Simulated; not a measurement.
**Molecular dynamics of BN**

input.yaml

```yaml
accuracy: low
crystal:
  lattice:
    - [7.53, 0.0, 0.0]
    - [-3.765, 6.521171, 0.0]
    - [0.0, 0.0, 12.0]
  atoms:
    - { symbol: B, position: [0.0, 0.0, 0.08333333] }
    - { symbol: "N", position: [0.22222222, 0.11111111, 0.08333333] }
    - { symbol: B, position: [1.0e-08, 0.33333334, 0.08333333] }
    - { symbol: "N", position: [0.22222223, 0.44444445, 0.08333333] }
    - { symbol: B, position: [1.0e-08, 0.66666668, 0.08333333] }
    - { symbol: "N", position: [0.22222223, 0.7777778, 0.08333333] }
    - { symbol: B, position: [0.33333333, 0.0, 0.08333333] }
    - { symbol: "N", position: [0.55555555, 0.11111111, 0.08333333] }
    - { symbol: B, position: [0.33333333, 0.33333334, 0.08333333] }
    - { symbol: "N", position: [0.55555555, 0.44444445, 0.08333333] }
    - { symbol: B, position: [0.33333334, 0.66666668, 0.08333333] }
    - { symbol: "N", position: [0.55555556, 0.7777778, 0.08333333] }
    - { symbol: B, position: [0.66666665, 0.0, 0.08333333] }
    - { symbol: "N", position: [0.88888887, 0.11111111, 0.08333333] }
    - { symbol: B, position: [0.66666666, 0.33333334, 0.08333333] }
    - { symbol: "N", position: [0.88888888, 0.44444445, 0.08333333] }
    - { symbol: B, position: [0.66666667, 0.66666668, 0.08333333] }
    - { symbol: "N", position: [0.88888889, 0.7777778, 0.08333333] }
basis:
  ecutwfc: 420.0
kpoints:
  mp_grid: { grid: [2, 2, 1] }
hamiltonian:
  xc: pbe
scf:
  occupations: { method: fermi_dirac, width: 0.02 }
  lower_state_search: "off"
md:
  timestep: 1
  n_steps: 170
  ensemble: nvt_langevin
  temperature: 700.0
  initial_velocities: maxwell_boltzmann
  seed: 730158
  friction: 0.01
```

Command:

```bash
$ dft run input.yaml --threads 1 --pin off --max-ram 3072MiB --backend cpu --events-out ev --progress --plain --runs-dir out
```

It starts from a relaxed structure.

Output, in part (step lines):

```
md step     0: t =     0.00 fs  T =   661.1 K  F+E_penalty+E_count = -4881.84367350 eV  E_kin = 1.538194 eV  (7 SCF iters)
md step     1: t =     1.00 fs  T =   603.9 K  F+E_penalty+E_count = -4881.79804535 eV  E_kin = 1.405041 eV  (7 SCF iters)
md step     2: t =     2.00 fs  T =   572.3 K  F+E_penalty+E_count = -4881.66950048 eV  E_kin = 1.331457 eV  (7 SCF iters)
md step     3: t =     3.00 fs  T =   490.4 K  F+E_penalty+E_count = -4881.48052122 eV  E_kin = 1.140997 eV  (7 SCF iters)
md step     4: t =     4.00 fs  T =   442.9 K  F+E_penalty+E_count = -4881.26263156 eV  E_kin = 1.030560 eV  (7 SCF iters)
md step     5: t =     5.00 fs  T =   369.3 K  F+E_penalty+E_count = -4881.05251018 eV  E_kin = 0.859138 eV  (5 SCF iters)
md step     6: t =     6.00 fs  T =   306.8 K  F+E_penalty+E_count = -4880.89427645 eV  E_kin = 0.713849 eV  (6 SCF iters)
md step     7: t =     7.00 fs  T =   267.4 K  F+E_penalty+E_count = -4880.80529105 eV  E_kin = 0.622128 eV  (5 SCF iters)
[... lines left out ...]
md step   169: t =   169.00 fs  T =   743.3 K  F+E_penalty+E_count = -4880.60686086 eV  E_kin = 1.729492 eV  (6 SCF iters)
md step   170: t =   170.00 fs  T =   686.5 K  F+E_penalty+E_count = -4880.57913907 eV  E_kin = 1.597298 eV  (8 SCF iters)
```

The steps, from the saved trajectory:

```tsv
time (fs)	T (K)	potential energy less start (eV)
0.0	661	0.000
5.0	369	0.791
10.0	336	0.890
15.0	330	0.797
20.0	317	0.871
25.0	301	0.884
30.0	306	0.958
35.0	458	0.807
40.0	395	1.080
45.0	444	1.193
50.0	475	1.263
55.0	595	1.270
60.0	591	1.241
65.0	431	1.548
70.0	502	1.380
75.0	550	1.128
80.0	585	1.113
85.0	599	0.942
90.0	552	1.115
95.0	638	1.015
100.0	603	1.216
105.0	661	1.012
110.0	630	0.977
115.0	492	1.294
120.0	565	1.020
125.0	391	1.471
130.0	480	1.197
135.0	429	1.255
140.0	341	1.321
145.0	415	1.344
150.0	428	1.534
155.0	618	1.189
160.0	535	1.579
165.0	648	1.343
170.0	687	1.265
```

The run went to its last step. The mean temperature of the second half is 23 % below the set value. A run of 0.17 ps of so small a system gives no equilibrium averages. Limits of this set-up: slab without dipole correction, low accuracy level.

Mean squared displacements from the first frame to the last, about the centre of mass: B 0.01 Å², N 0.02 Å².

Last frame:

```xyz
18
Lattice="7.5300 0.0000 0.0000 -3.7650 6.5212 0.0000 0.0000 0.0000 12.0000" Properties=species:S:1:pos:R:3
B -0.166 0.005 1.173
N 1.081 0.739 1.239
B -1.450 2.307 1.017
N -0.176 2.987 1.039
B -2.681 4.488 1.198
N -1.460 5.161 1.122
B 2.366 0.136 1.159
N 3.609 0.878 0.911
B 1.054 2.262 1.032
N 2.365 2.973 1.077
B -0.218 4.388 1.021
N 1.023 5.184 1.090
B 4.810 0.145 1.020
N 6.177 0.827 0.996
B 3.582 2.303 0.966
N 4.894 3.053 1.005
B 2.329 4.443 1.153
N 3.614 5.111 1.280
```

Run time: 12 min on 1 thread of Arm Neoverse V2, on a shared host, peak memory 0.72 GiB.
